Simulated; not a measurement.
**Structures of MgTl$_{2}$: which is lowest?**

Plane-wave DFT with scalar-relativistic PAW potentials, cutoff 420 eV, Γ-centred meshes chosen by cell and gap, Gaussian smearing with energies taken to zero width. Every cell was relaxed (cell and atoms) in a run of its own, within the symmetry of its start. Functional: PBE.

Relaxed structures (starts from databases or built by putting these elements on another compound's sites):
A. P6_3/mmc, 6 atoms in the computed cell, a = 4.937 Å, c = 8.635 Å; sites (symmetry × multiplicity) Mg -6m2 × 2, Tl 3m. × 4; start: built
B. Fd-3m, 6 atoms in the computed cell, a = 9.072 Å; sites (symmetry × multiplicity) Mg -43m × 8, Tl .-3m × 16; start: built

Problem. Rank them by energy. Could pressure change the order?

Solution.
```csv
structure,group,E − E(lowest) (meV/atom),V (Å³/atom),gap on mesh (eV)
A,P6_3/mmc,0.0,30.38,0.00
B,Fd-3m,43,31.11,0.00
```

A is lowest, 43 meV/atom under B. The lowest is also the densest of these, so pressure wouldn't bring one of the others in at first order. Other structures may lie lower than all of these, and vibrations aren't counted.

Spin-orbit coupling is left out, which matters for the bands of heavy elements. For Tl, Pb and Bi spin-orbit coupling shifts energies too.

Run times: of two timed runs behind this (PBE cell relaxation; inputs of 6 atoms), the shorter took 47 s of wall time and the longer 4 min, on one thread of Arm Neoverse V2. Launch command: `dft run input.yaml --threads 1 --pin off --max-ram 2560MiB --backend cpu --events-out ev --progress --plain --runs-dir out`. The hosts were shared, and the program was a development build.
